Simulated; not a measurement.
Method: DFT PBE, scalar-relativistic, plane waves, PAW. Settings: cutoff 420 eV, Γ-centred meshes spaced at most about 0.3 Å⁻¹, and about 0.25 Å⁻¹ or finer for metals (2π included), Gaussian smearing. No spin polarisation.

These are static total energies at zero pressure.

Question: Order these relaxed structures of Si₂C by energy, lowest first, with the energy over the lowest of them.
1.

Space group I4/mcm (No. 140). a = 4.782 Å, b = 4.782 Å, c = 5.772 Å, α = 90.00°, β = 90.00°, γ = 90.00°
```csv
atom,site,symmetry,x,y,z
Si,8h,m.2m,0.6829,0.1829,0.0000
C,4a,422,0.0000,0.0000,0.7500
```

2.

Space group P4_2/mnm (No. 136). a = 5.064 Å, b = 5.064 Å, c = 2.884 Å, α = 90.00°, β = 90.00°, γ = 90.00°
```csv
atom,site,symmetry,x,y,z
Si,4f,m.2m,0.3045,0.3045,0.0000
C,2a,m.mm,0.0000,0.0000,0.0000
```

Answer: 2 (0 meV/atom), 1 (85 meV/atom). Forms: cell 2 anti-rutile type, P4_2/mnm; cell 1 I4/mcm. Counting C atoms around Si (those within 1.25 times the shortest such distance or 1.15 times the sum of covalent radii, 1.27 where that leaves under three; the shortest distance is added where it exceeds 1.18 times the sum of covalent radii): cell 2 has Si 3; cell 1 has Si 4 from 2.3 Å. Cell 1 holds Si–Si nets (shortest 2.47 Å); in cell 2 the shortest Si–Si distance is 2.80 Å, near bonding range too. Both come from invented guesses. The lowest form computed isn't among them: it has space group P-6m2 (No. 187), 13.0 Å³/atom and lies 0.86 eV/atom below the best shown. Even the lowest of the cells shown lies +1.10 eV/atom against the elements.

Cells relaxed within their symmetry can be saddle points. Some candidate types were left out of the draw beforehand, so a known form may be missing.
